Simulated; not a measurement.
Computed with an electronic-structure code, DFT PBE, scalar-relativistic, plane waves, PAW. All cells share a 420 eV cutoff and Γ-centred k meshes spaced at most about 0.3 Å⁻¹ (about 0.25 or finer for metals, 2π included). No spin polarisation.

All energies are static (0 K, no zero-point motion).

Compare these two cells of Ca₂Al₃O₃, each relaxed at this level.

A.

Space group P1 (No. 1). a = 5.078 Å, b = 5.813 Å, c = 6.170 Å, α = 64.28°, β = 66.00°, γ = 87.72°
```csv
atom,site,symmetry,x,y,z
Ca,1a,1,0.0398,0.8470,0.2275
Ca,1a,1,0.5765,0.3766,0.0653
Al,1a,1,0.2692,0.8270,0.6387
Al,1a,1,0.6911,0.0378,0.7423
Al,1a,1,0.2249,0.3375,0.6525
O,1a,1,0.8886,0.1001,0.9086
O,1a,1,0.4115,0.2220,0.8640
O,1a,1,0.3984,0.7521,0.9010
```

B.

Space group P4/nmm:1 (No. 129). a = 3.743 Å, b = 3.743 Å, c = 17.138 Å, α = 90.00°, β = 90.00°, γ = 90.00°
```
atom  site  symmetry       x       y       z
  Ca    2c       4mm  0.5000  0.0000  0.5728
  Ca    2c       4mm  0.0000  0.5000  0.2305
  Al    2a      -4m2  0.0000  0.0000  0.0000
  Al    2c       4mm  0.0000  0.5000  0.8859
  Al    2c       4mm  0.5000  0.0000  0.3353
   O    2c       4mm  0.5000  0.0000  0.4410
   O    4f      2mm.  0.5000  0.5000  0.3167
```

Problem. Which is lower in energy, and by how much?

Solution. B is lower, by 283 meV/atom. A has space group P1 (No. 1), 18.5 Å³/atom and no gap on its mesh; B has space group P4/nmm (No. 129), 15.0 Å³/atom and no gap. Counting O atoms around Al and Ca (those within 1.25 times the shortest such distance or 1.15 times the sum of covalent radii, 1.27 where that leaves under three; a plus sign parts nearer from farther groups; the shortest distance is added where it exceeds 1.18 times the sum of covalent radii; a slash parts the counts of unlike sites), A has Ca 3, Al 1/2/3 and B has Ca 4/1+8, Al 4 from 3.9 Å/5/2+8+8 from 5.4 Å. The denser one is the lower, and pressure would at first widen the difference. In A, around Ca on its first site lie 3 O at 2.29–2.45 Å and 5 Al at 3.15–3.40 Å; Al on its first site has 1 O at 1.86 Å, 4 Al at 2.82–3.07 Å, 1 O at 2.91 Å and 1 Ca at 3.15 Å; O on its first site is surrounded by 2 Al at 1.84–1.85 Å, 1 Ca at 2.29 Å and 1 Ca at 2.44 Å; 5 more sites not described. In B, Ca on its first site is surrounded by 1 O at 2.26 Å, 8 O at 2.66 Å and 4 Al at 3.08 Å; Al on a site of symmetry -4m2 is surrounded by 8 Al at 2.65–2.71 Å; O on a site of symmetry 4mm is surrounded by 1 Al at 1.81 Å, 1 Ca at 2.26 Å and 4 Ca at 2.66 Å; 4 more sites not described. Both come from invented guesses.

In P1 an odd number of electrons in the primitive cell allows no gap without spin; a larger cell or a magnetic state could open one. A magnetic state wasn't ruled out in cells without spin, among them P1, P4/nmm. Cells relaxed within their symmetry can be saddle points.
